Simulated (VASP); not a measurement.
Write the native input for VASP 6.6.1 that does the following.

```
Task                   : relaxation of the atoms
Functional             : PBE
Potentials or basis    : VASP PAW PBE potentials, release 64 (Ag)
Cutoff                 : 520 eV
k mesh                 : 18 × 18 × 3
Occupations            : methfessel-paxton, width 0.1 eV
Spin                   : no spin polarisation
Dipole correction      : no
Further INCAR settings : ALGO = Normal; EDIFF = 1e-07; IBRION = 2; EDIFFG = -0.01; NSW = 90
```

The structure of Ag (an interface model) lies in POSCAR:

```
Ag
1.0
    2.9307737300      0.0000000000      0.0000000000
   -1.4653869200      2.5381245400      0.0000000000
    0.0000000000      0.0000000000     28.7155989000
Ag
12
Direct
    0.0000000000      0.0000000000      0.0000000000
    0.3333330000      0.6666670000      0.0833333400
    0.6666670000      0.3333330000      0.1666666700
    0.0000000000      0.0000000000      0.2500000100
    0.3333330000      0.6666670000      0.3333333500
    0.6666670000      0.3333330000      0.4166666800
    0.0000000000      0.0000000000      0.5000000500
    0.6666670000      0.3333330000      0.5833333900
    0.3333330000      0.6666670000      0.6666667300
    0.0000000000      0.0000000000      0.7500000600
    0.6666670000      0.3333330000      0.8333334000
    0.3333330000      0.6666670000      0.9166667300
```

The cell was built by a generator and needn't be a form met in nature.

These files were run (other wordings do the same):

INCAR

```
SYSTEM = Ag
PREC = Accurate
ENCUT = 520
EDIFF = 1E-7
ISMEAR = 1
SIGMA = 0.1
LREAL = .FALSE.
LASPH = .TRUE.
NELM = 120
ALGO = Normal
ISIF = 2
LWAVE = .FALSE.
LCHARG = .FALSE.
GGA = PE
IBRION = 2
NSW = 90
EDIFFG = -0.01
KPAR = 4
```

KPOINTS

```
Automatic mesh
0
G
  18 18 3
  0 0 0
```

Potentials or basis: VASP PAW PBE potentials, release 64 (Ag).

Launch:

```console
$ cat potpaw_PBE.64/Ag/POTCAR > POTCAR
$ mpirun -np 4 vasp_std > vasp.out
```

It gave:

- Energy gained by relaxing: 0.0 meV/atom
- Ionic steps: 3
- Pressure after relaxing: 0.1 GPa
- Largest force after relaxing: 0.007 eV/Å
- Band gap on the k mesh: none (metal or under the smearing width)

Wall time 5.4 min on 4 MPI ranks on Intel(R) Xeon(R) 6975P-C (Granite Rapids), on a shared host, peak memory 0.93 GiB a rank.
